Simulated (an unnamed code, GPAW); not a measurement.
InGa₃N₄: GLLB-SC, run from Python

These are simulated results from GPAW 26.7.0, not measurements. The cell was built from a prototype and was relaxed with r2SCAN in plane waves (unnamed code). It may be hypothetical. All runs are without spin polarisation.

It is orthorhombic, Pmm2 (No. 25); conventional cell a = 3.256 Å, b = 6.553 Å, c = 4.622 Å, 12.33 Å³ an atom. Around Ga lie 4 N at 1.95–1.98 Å; around N lie 3 Ga at 1.94–1.96 Å and 1 In at 2.14 Å; around Ga lie 4 N at 1.94–1.98 Å; around N lie 4 Ga at 1.98 Å; around In lie 4 N at 2.12–2.14 Å; around N lie 2 Ga at 1.95 Å and 2 In at 2.12 Å.

GLLB-SC is a model potential. Its fundamental gap is the Kohn-Sham gap plus a derivative discontinuity, which the script evaluates at the band edges among the listed k points. Its total energy isn't variational and serves nothing here.

Input script:

```python
import json
from ase import Atoms
from gpaw import GPAW, PW, FermiDirac

atoms = Atoms(['Ga', 'N', 'Ga', 'N', 'Ga', 'N', 'In', 'N'],
              cell=[[3.25611262, 0.0, 0.0], [0.0, 6.55335914, 0.0], [0.0, 0.0, 4.622276]],
              scaled_positions=[[0.0, 0.759891482, -0.000305821], [0.5, 0.768473759, 0.235612368], [0.5, 0.0, 0.497114582], [0.0, 0.0, 0.739660175], [0.0, 0.240108518, -0.000305821], [0.5, 0.231526241, 0.235612368], [0.5, 0.5, 0.498580536], [0.0, 0.5, 0.794031613]],
              pbc=True)
calc = GPAW(mode=PW(400), xc='GLLBSC', kpts={'size': (6, 4, 4), 'gamma': True},
            occupations=FermiDirac(0.02), maxiter=100, legacy_gpaw=True, txt='gpaw.txt')
atoms.calc = calc
res = {'energy': atoms.get_potential_energy(force_consistent=True)}
res['electrons'] = calc.get_number_of_electrons()
res['k'] = calc.get_ibz_k_points().tolist()
res['levels'] = [calc.get_eigenvalues(kpt=i).tolist() for i in range(len(res['k']))]
points = [[0.0, 0.0, 0.0], [0.5, 0.0, 0.0], [0.5, 0.5, 0.0], [0.0, 0.5, 0.0], [0.0, 0.0, 0.5], [0.5, 0.0, 0.5], [0.5, 0.5, 0.5], [0.0, 0.5, 0.5]]
bands = calc.fixed_density(kpts=points, symmetry='off', nbands=round(res['electrons']) // 2 + 6, convergence={'bands': -2}, txt='bands.txt')
res['points'] = [bands.get_eigenvalues(kpt=i).tolist() for i in range(len(points))]
homo, lumo = bands.get_homo_lumo()
potential = calc.hamiltonian.xc.response.calculate_discontinuity_potential(homo, lumo)
res['discontinuity'] = bands.hamiltonian.xc.response.calculate_discontinuity(potential)
json.dump(res, open('results.json', 'w'))
print('free energy (eV):', round(res['energy'], 5))
```

Command: `python run.py`.

The log gpaw.txt, trimmed of paths, versions and times, then the last line on the terminal. An iter line gives the energy in eV and the logarithms of the changes of orbitals (plane waves alone) and density (c: converged):

```
___ ___ ___ _ _ _
 |   |   |_  | | | |

 | | | | | . | | | |

 |__ |  _|___|_____|  26.7.0
 |___|_|

Input parameters:
  kpts: {gamma: True,
         size: (6, 4, 4)}
  maxiter: 100
  mode: {ecut: 400.0,
         name: pw}
  occupations: {fixmagmom: False,
                name: fermi-dirac,
                width: 0.02}
  xc: GLLBSC

System changes: positions, numbers, cell, pbc, initial_charges, initial_magmoms

Initialize ...

species:
  Ga:
    name:    Gallium
    Z:       31.0
    valence: 3
    core:    28
    charge:  0.0  # [|e|]
    compensation charges:
      type: gauss
      rc: 0.37  # [Å]
      lmax: 2
    cutoffs:
      filter: 2.06  # [Å]
      core: 4.02  # [Å]
    projectors
    | kind |    occ | energy [eV] | rcut [Å] |

    |------|--------|-------------|----------|

    |   4s |  2.000 |      -9.380 |    1.164 |

    |   4p |  1.000 |      -3.146 |    1.164 |

    |    s |        |      17.831 |    1.164 |

    |    p |        |      24.065 |    1.164 |

    |    d |        |       0.000 |    1.164 |

    Using partial waves for Ga as LCAO basis

  N:
    name:    Nitrogen
    Z:       7.0
    valence: 5
    core:    2
    charge:  0.0  # [|e|]
    compensation charges:
      type: gauss
      rc: 0.18  # [Å]
      lmax: 2
    cutoffs:
      filter: 1.11  # [Å]
      core: 0.96  # [Å]
    projectors
    | kind |    occ | energy [eV] | rcut [Å] |

    |------|--------|-------------|----------|

    |   2s |  2.000 |     -22.351 |    0.603 |

    |   2p |  3.000 |     -10.227 |    0.529 |

    |    s |        |       4.860 |    0.603 |

    |    p |        |      16.985 |    0.529 |

    |    d |        |       0.000 |    0.577 |

    Using partial waves for N as LCAO basis

  In:
    name:    Indium
    Z:       49.0
    valence: 13
    core:    36
    charge:  0.0  # [|e|]
    compensation charges:
      type: gauss
      rc: 0.36  # [Å]
      lmax: 2
    cutoffs:
      filter: 2.09  # [Å]
      core: 2.48  # [Å]
    projectors
    | kind |    occ | energy [eV] | rcut [Å] |

    |------|--------|-------------|----------|

    |   5s |  2.000 |      -8.515 |    1.185 |

    |   5p |  1.000 |      -2.998 |    1.244 |

    |   4d | 10.000 |     -19.723 |    1.148 |

    |    s |        |      18.697 |    1.185 |

    |    p |        |      24.213 |    1.244 |

    |    d |        |       7.489 |    1.148 |

    Using partial waves for In as LCAO basis

Reference energy: -324336.550180  # eV

Spin-paired calculation

Convergence criteria:
 Maximum [total energy] change in last 3 cyles: 0.0005 eV / valence electron
 Maximum integral of absolute [dens]ity change: 0.0001 electrons / valence electron
 Maximum integral of absolute [eigenst]ate change: 4e-08 eV^2 / valence electron
 Maximum number of scf [iter]ations: 100
 (Square brackets indicate name in SCF output, whereas a 'c' in
 the SCF output indicates the quantity has converged.)

Symmetries present (total): 4

  ( 1  0  0)  ( 1  0  0)  (-1  0  0)  (-1  0  0)
  ( 0  1  0)  ( 0 -1  0)  ( 0  1  0)  ( 0 -1  0)
  ( 0  0  1)  ( 0  0  1)  ( 0  0  1)  ( 0  0  1)

96 k-points: 6 x 4 x 4 Monkhorst-Pack grid + [1/12,1/8,1/8]
36 k-points in the irreducible part of the Brillouin zone
[... 1 lines left out ...]
   0:     0.00000000    0.00000000    0.00000000          1/96
   1:     0.00000000    0.00000000    0.25000000          2/96
   2:     0.00000000    0.00000000    0.50000000          1/96
   3:     0.00000000    0.25000000    0.00000000          2/96
   4:     0.00000000    0.25000000    0.25000000          4/96
   5:     0.00000000    0.25000000    0.50000000          2/96
   6:     0.00000000    0.50000000    0.00000000          1/96
   7:     0.00000000    0.50000000    0.25000000          2/96
   8:     0.00000000    0.50000000    0.50000000          1/96
   9:     0.16666667    0.00000000    0.00000000          2/96
          ...
  35:     0.50000000    0.50000000    0.50000000          1/96

Wave functions: Plane wave expansion
  Cutoff energy: 400.000 eV
  Number of coefficients (min, max): 1772, 1808
  Pulay-stress correction: 0.000000 eV/Ang^3 (de/decut=0.000000)
  Using FFTW library
  ScaLapack parameters: grid=1x1, blocksize=None
  Wavefunction extrapolation:
    Improved wavefunction reuse through dual PAW basis

Occupation numbers: Fermi-Dirac:
  width: 0.0200  # eV

Eigensolver
   Davidson(niter=2)

Densities:
  Coarse grid: 16*32*24 grid
  Fine grid: 32*64*48 grid
  Total Charge: 0.000000

Density mixing:
  Method: separate
  Backend: msr1
  Linear mixing parameter: 0.05
  old densities: 10
  Width of damping distribution: 1.1
  Damping of long wavelength oscillations: 20

Hamiltonian:
  XC and Coulomb potentials evaluated on a 32*64*48 grid
  Using the GLLBSC Exchange-Correlation functional
  External potential:
    NoExternalPotential

XC parameters: GLLBSC functional being used consists of
  -----------------------------------------------------------------------
  | Weight | Module     | Description                                   |

  -----------------------------------------------------------------------
  |  1.000 | SCREENING  | GGA_X_PBE_SOL with 2 nearest neighbor stencil |

  |  1.000 | RESPONSE   | eps=0.0500 eV                                 |

  |  1.000 | XC         | GGA_C_PBE_SOL with 2 nearest neighbor stencil |

  -----------------------------------------------------------------------

Total number of cores used: 1

Number of atoms: 8
Number of atomic orbitals: 37
Number of bands in calculation: 30
Number of valence electrons: 42
Bands to converge: occupied

... initialized

Initializing position-dependent things.

Density initialized from atomic densities
Creating initial wave functions:
  30 bands from LCAO basis set

     .-------.
    /a       |

   / |       |

  Ga |       |

 *   |       |

 |   | In    |

 N   .--N----.
 |  /Ga     /
 | /  N    /
 |/       /
 *-------*
Positions:
   0 Ga     0.000000    4.979842   -0.001414    ( 0.0000,  0.0000,  0.0000)
   1 N      1.628056    5.036085    1.089065    ( 0.0000,  0.0000,  0.0000)
   2 Ga     1.628056    0.000000    2.297801    ( 0.0000,  0.0000,  0.0000)
   3 N      0.000000    0.000000    3.418913    ( 0.0000,  0.0000,  0.0000)
   4 Ga     0.000000    1.573517   -0.001414    ( 0.0000,  0.0000,  0.0000)
   5 N      1.628056    1.517275    1.089065    ( 0.0000,  0.0000,  0.0000)
   6 In     1.628056    3.276680    2.304577    ( 0.0000,  0.0000,  0.0000)
   7 N      0.000000    3.276680    3.670233    ( 0.0000,  0.0000,  0.0000)

Unit cell:
           periodic     x           y           z      points  spacing
  1. axis:    yes    3.256113    0.000000    0.000000    16     0.2035
  2. axis:    yes    0.000000    6.553359    0.000000    32     0.2048
  3. axis:    yes    0.000000    0.000000    4.622276    24     0.1926

  Lengths:   3.256113   6.553359   4.622276
  Angles:   90.000000  90.000000  90.000000

Effective grid spacing dv^(1/3) = 0.2002

iter:   1   -54.650219
iter:   2   -51.549600   -1.08  -0.61
iter:   3   -41.746222   -0.27  -0.67
iter:   4   -41.504298   -1.04  -1.23
iter:   5   -42.157725   -1.40  -1.48
iter:   6   -41.370756   -1.97  -1.46
iter:   7   -41.071734   -2.10  -1.94
iter:   8   -41.215423   -3.02  -2.16
iter:   9   -41.217490   -3.72  -2.77
iter:  10   -41.223991c  -4.66  -3.10
iter:  11   -41.229539c  -5.27  -3.58
iter:  12   -41.230137c  -5.36  -3.45
iter:  13   -41.229700c  -6.13  -3.96
iter:  14   -41.229188c  -6.57  -4.06c
iter:  15   -41.229036c  -7.46c -4.32c

Converged after 15 iterations.

Energy contributions relative to reference atoms: (reference = -324336.550180)

Kinetic:        +84.115027
Potential:      -61.539021
External:        +0.000000
XC:             -64.300379
Entropy (-ST):   -0.000000
Local:           +0.495336
SIC:             +0.000000
--------------------------
Free energy:    -41.229036
Extrapolated:   -41.229036

GLLBSC response reference energy: 5.05688 eV (from HOMO)

Showing only first 2 kpts
 Kpt  Band  Eigenvalues  Occupancy
  0    19      4.99471    2.00000
  0    20      5.04115    2.00000
  0    21      6.08230    0.00000
  0    22      8.76214    0.00000

  1    19      4.58125    2.00000
  1    20      4.76197    2.00000
  1    21      7.70437    0.00000
  1    22      9.12830    0.00000

Fermi level: 5.56103

Gap: 1.026 eV
Transition (v -> c):
  (s=0, k=3, n=20, [0.00, 0.25, 0.00]) -> (s=0, k=0, n=21, [0.00, 0.00, 0.00])
Direct/indirect transitions are different
Direct gap: 1.041 eV
Transition at: (s=0, k=0, n=20, [0.00, 0.00, 0.00])

free energy (eV): -41.22904
```

The gap in the log is over the mesh alone; results.json adds the listed points. GLLB-SC gives a gap of 1.48 eV (1.041 eV Kohn-Sham over the listed points plus 0.436 eV discontinuity). On the same cell, plane-wave PBE (unnamed code, 8×4×6 k points and the special points) gives a gap of 0.90 eV and r2SCAN a gap of 1.26 eV; on shared hosts these took about 30 and 67 core-seconds on the 8-atom cell. Semilocal gaps usually lie below measured ones.

Spin-orbit coupling is left out.
